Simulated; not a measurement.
Method: DFT PBE, scalar-relativistic, plane waves, PAW. All cells share a 420 eV cutoff and Γ-centred k meshes spaced at most about 0.3 Å⁻¹ (about 0.25 or finer for metals, 2π included). No spin polarisation.

Each guess is relaxed in cell and atoms at zero pressure, on a coarse mesh first where it starts far from rest and then on a converged one. The steps can't lower the symmetry of the start, but it can rise. Energies are static (0 K, no zero-point motion).

Two unrelaxed guesses for LaNb2F3:

Guess 1.

```yaml
crystal:
  lattice:
    - [5.18430, 0.00000, 0.00000]
    - [-2.59215, 4.48973, 0.00000]
    - [0.00000, 0.00000, 4.03538]
  atoms:
    - { symbol: La, position: [0.00000, 0.00000, 0.50000] }
    - { symbol: Nb, position: [0.33333, 0.66667, 0.50000] }
    - { symbol: Nb, position: [0.66667, 0.33333, 0.50000] }
    - { symbol: F, position: [0.33333, 0.66667, 0.00000] }
    - { symbol: F, position: [0.66667, 0.33333, 0.00000] }
    - { symbol: F, position: [0.00000, 0.00000, 0.00000] }
```

Guess 2.

```yaml
crystal:
  lattice:
    - [3.23001, 0.00000, 0.00000]
    - [0.00000, 3.23001, 0.00000]
    - [0.00000, 0.00000, 10.79731]
  atoms:
    - { symbol: La, position: [0.50000, 0.50000, 0.50000] }
    - { symbol: Nb, position: [0.50000, 0.50000, 0.84736] }
    - { symbol: Nb, position: [0.50000, 0.50000, 0.15264] }
    - { symbol: F, position: [0.00000, 0.00000, 0.00000] }
    - { symbol: F, position: [0.00000, 0.00000, 0.71455] }
    - { symbol: F, position: [0.00000, 0.00000, 0.28545] }
```

Question: Where do they end, and which end is lower?

Answer: Guess 1 ends lower, by 296 meV/atom. Guess 1: P6/mmm at 15.7 Å³/atom → P6/mmm at 17.9 Å³/atom; Guess 2: P4/mmm at 18.8 Å³/atom → P4/mmm at 20.1 Å³/atom. Counting F atoms around La and Nb (those within 1.25 times the shortest such distance or 1.15 times the sum of covalent radii), the end of guess 1 has La 2, Nb 2 and the end of guess 2 has La 8, Nb 4. End of guess 1. Conventional cell: a = 5.338 Å, c = 4.355 Å. La has 2 F at 2.18 Å and 6 Nb at 3.08 Å; Nb has 2 F at 2.18 Å, 3 La at 3.08 Å and 3 Nb at 3.08 Å; around F on a site of symmetry -6m2 lie 2 Nb at 2.18 Å; 1 more site not described. End of guess 2. Conventional cell: a = 3.044 Å, c = 13.026 Å. La is surrounded by 8 F at 2.51 Å and 4 La at 3.04 Å; Nb is surrounded by 4 F at 2.59 Å and 5 Nb at 2.90–3.04 Å; F on a site of symmetry 4/mmm is surrounded by 8 Nb at 2.59 Å and 4 F at 3.04 Å; 1 more site not described.

Ends held by symmetry can be saddle points. Neither end is the lowest form computed: that has space group P-3m1 (No. 164) and lies 15 meV/atom below the better end. A magnetic state wasn't ruled out in cells without spin, among them P6/mmm, P4/mmm. Some structure types and database cells were kept out of the candidates from the start, so a known form may be missing.
